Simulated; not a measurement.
## Relaxing tin (fcc)

The calculation used DFT, PBE, plane waves (420 eV) with PAW, scalar-relativistic.

k-point mesh 11×11×11, Fermi-Dirac smearing 0.1 eV, no spin polarisation. Cell and atoms relax.

Starting structure:

```yaml
crystal:
  lattice:
    - [0.00000, 2.41114, 2.41114]
    - [2.41114, 0.00000, 2.41114]
    - [2.41114, 2.41114, 0.00000]
  atoms:
    - { symbol: Sn, position: [0.00000, 0.00000, 0.00000] }
```

Problem. What cell does the relaxation end in?

Solution. Fm-3m with a = 4.822 Å; 28.03 Å³ per atom against 28.03 at the start (0.0 %).

Problem. How much energy does the relaxation gain?

Solution. 0.0 meV per atom.

The PBE relaxation behind this took 3.9 s of wall time on one thread (processor not recorded). The program was a development build.
